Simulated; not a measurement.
Input and command of a calculation (plane waves; scalar-relativistic PAW potentials unless the input names others):

```yaml
crystal:
  lattice:
    - [3.3008934944, 0.0, 0.0]
    - [-1.6504467472, 2.8586576213, 0.0]
    - [0.0, 0.0, 5.1691492103]
  atoms:
    - { symbol: Hf, position: [0.0, 0.0, 0.0] }
    - { symbol: C, position: [0.6666666667, 0.3333333333, 0.25] }
    - { symbol: Hf, position: [0.3333333333, 0.6666666667, 0.5] }
    - { symbol: C, position: [0.6666666667, 0.3333333333, 0.75] }
basis:
  ecutwfc: 420
kpoints:
  mp_grid: { grid: [21, 21, 18] }
hamiltonian:
  xc: pbesol
scf:
  occupations: { method: gaussian, width: 0.1 }
  max_iter: 60
output:
  forces: true
  eigenvalues: true
  stress: true
magnetization:
  spin_polarized: [1, 2]
```

```bash
dft run input.yaml --threads 1 --pin off --max-ram 2560MiB --backend cpu --events-out ev --progress --plain --runs-dir out
```

Problem. What is wrong with this input?

Solution. The program refuses it, because of a value of the wrong type (magnetization.spin_polarized: not typed → [1, 2]). Without that key it is accepted.

Abridged log:
```
Error: YAML parse error: error: line 25 column 19: expected string scalar
  --> <input>:25:19
   |
23 |   stress: true
24 | magnetization:
25 |   spin_polarized: [1, 2]
   |                   ^ expected string scalar
```